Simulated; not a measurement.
**LaAs: changes ranked by their effect on the pressure**

```
CELL_PARAMETERS angstrom
0.00000 3.40305 3.40305
3.40305 0.00000 3.40305
3.40305 3.40305 0.00000
ATOMIC_POSITIONS crystal
La 0.00000 0.00000 0.00000
As 0.25000 0.25000 0.25000
```

Atom numbers follow the list: La1, As2.

The cell was built from the zincblende type and relaxed in the same program, and has space group F-43m; it needn't be a known or the stable phase.

Theory: DFT, PBE, all-electron LAPW, scalar-relativistic.

Numerical set-up: a Γ-centred 10×10×10 k mesh, Fermi–Dirac smearing of 0.03 eV, basis error target 0.5 meV/atom, no spin polarisation.

Spin–orbit coupling is off unless a change turns it on.

In this reference run the pressure is 0.1 GPa (positive in compression). Each change below is made alone, on the same k mesh, with fractional coordinates held unless an atom is moved; x, y and z are the Cartesian axes.

Task: Order the changes by the shift of the pressure, most negative first.
A. volume scaled by 1.025
B. equal xy, yz and zx engineering shear strains of -1.5 %
C. atom 1 (La) moved by (0.0000, 0.0000, 0.2000) Å
D. volume scaled by 0.975
E. x and y strained by +2 %, z held

Result: E (-1.5 GPa), A (-1.0 GPa), B (0.0 GPa), C (+0.5 GPa), D (+1.1 GPa).

Timing: 6 timed runs behind this (inputs of 2 atoms) took 31 to 59 s of wall time each (median 35 s), on one thread of AMD EPYC 9B14 (Zen 4) or Arm Neoverse V2. Launch command: `dft run input.yaml --threads 1 --pin off --max-ram 2048MiB --backend cpu --events-out ev --progress --plain --runs-dir out`. The hosts were shared with other jobs. The program was a development build.
